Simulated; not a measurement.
BaFBr (Janus 1T monolayer) was relaxed with 4 functionals in a PAW code, cell and atoms free, the symmetry of the start kept (meshes: PBE 6×6×1, r2SCAN 6×6×1, PBEsol 6×6×1, LDA 6×6×1). These are computed values for a spin-unpolarised cell that may be hypothetical; none is a measurement.

The PBEsol result:
```
CELL_PARAMETERS angstrom
4.35628 0.00000 0.00000
-2.17814 3.77265 0.00000
0.00000 0.00000 30.72168
ATOMIC_POSITIONS crystal
Ba 0.00000 0.00000 0.30417
F 0.33333 0.66667 0.33074
Br 0.66667 0.33333 0.24395
```
Two periodic directions, a and b.

In-plane lattice: a = 4.356 Å, b = 4.356 Å, γ = 120.0°; thickness between the outer nuclei 2.67 Å. Around Ba lie 3 F at 2.64 Å and 3 Br at 3.12 Å; around F lie 3 Ba at 2.64 Å; around Br lie 3 Ba at 3.12 Å.

**Question.** Order the functionals by the relaxed area, smallest first.
A. PBE
B. PBEsol
C. LDA
D. r2SCAN

**Answer.** C (5.31 Å²/atom), B (5.48 Å²/atom), D (5.64 Å²/atom), A (5.67 Å²/atom).

**Question.** How does the cell change with r2SCAN?

**Answer.** a = 4.418 Å; the area differs by +2.9 % from PBEsol's. Ba has 3 F at 2.68 Å and 3 Br at 3.16 Å; F has 3 Ba at 2.68 Å; Br has 3 Ba at 3.16 Å.

**Question.** How does the cell change with LDA?

**Answer.** a = 4.288 Å; the area differs by -3.1 % from PBEsol's. Around Ba lie 3 F at 2.60 Å and 3 Br at 3.09 Å; around F lie 3 Ba at 2.60 Å; around Br lie 3 Ba at 3.09 Å.

**Question.** Held at the r2SCAN cell, what mean stress do LDA and PBE find, and does its sign point to their own minimum?

**Answer.** Yes. LDA -1.70 N/m, and its relaxed area is -5.8 % from r2SCAN's; PBE +0.24 N/m, and its relaxed area is +0.6 % from r2SCAN's. Compression counts positive, so a positive stress asks for a larger cell.

Wall times with 3 atoms in the input: LDA single point, 1.2 s; PBE band structure, 1.8 s; PBEsol relaxation, 4.6 s; LDA relaxation, 5.5 s; PBE relaxation, 7.2 s; r2SCAN relaxation, 13 s. They ran on 4 threads of AMD EPYC 9R45 (Zen 5). Launch command: `dft run input.yaml --threads 4 --pin off --max-ram 5529MiB --backend cpu --events-out ev --progress --plain --runs-dir out`. This isn't a like-for-like benchmark. The hosts were shared, and the program was a development build.
